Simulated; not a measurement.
AgI built on the rocksalt prototype, relaxed with r2SCAN: 4 runs, each a calculation of independent-particle optics. The symmetry is Fm-3m (No. 225, cubic); conventional cell a = 6.125 Å, 28.72 Å³ an atom. Ag has 6 I at 3.06 Å; I has 6 Ag at 3.06 Å. Spin-unpolarised throughout. Whether this structure exists isn't addressed.

```xyz
2
Lattice="0.0000 3.0626 3.0626 3.0626 0.0000 3.0626 3.0626 3.0626 0.0000" Properties=species:S:1:pos:R:3 pbc="T T T"
Ag    0.0000    0.0000    0.0000
I     3.0626    3.0626    3.0626
```

On meshes this coarse, single peaks can be features of the mesh. No local fields, no excitons; the zone sum runs over the cells of the mesh, and ε∞ includes the bands left out of the spectrum. Up to four peaks are listed, those above 15 % of the tallest and inside the complete range; the four can differ from row to row. Rows marked drawn have settings drawn at random (some not listed).

```tsv
functional	k mesh	broadening (eV)	scissors (eV)	range (eV)	settings	direct gap on the mesh before scissors (eV)	ε∞ xx	ε∞ yy	ε∞ zz	complete up to (eV)	tallest peaks of mean ε₂ (eV)
PBE	6×6×6	0.1	0.00	0–12	chosen	2.34	7.91	7.91	7.91	12.0	4.05 4.95 6.15 7.90
r2SCAN	6×6×6	0.1	0.00	0–12	chosen	3.04	6.62	6.62	6.62	12.0	4.60 5.15 5.45 8.35
PBE	6×6×6	0.1	1.10 (to HSE06)	0–12	chosen	2.34	6.64	6.64	6.64	12.0	5.15 6.05 7.25 9.00
LDA	4×4×4	0.03	0.30	2–6	drawn	2.05	8.11	8.11	8.11	6.0	3.85 4.20 4.70 5.05
```

The fundamental gap is indirect (0.68 eV with PBE on 6×6×6); the table holds the direct one.

No spin-orbit coupling is included; it can move band edges with weight on the heavy atoms by tenths of an eV.

Timing: 4 timed runs behind this (inputs of 2 atoms) took 4.5 to 8.2 s of wall time each, on 4 threads of Arm Neoverse V1. Launch command: `dft run input.yaml --threads 4 --pin off --max-ram 3686MiB --backend cpu --events-out ev --progress --plain --runs-dir out`. The hosts were shared with other jobs. The program was a development build.
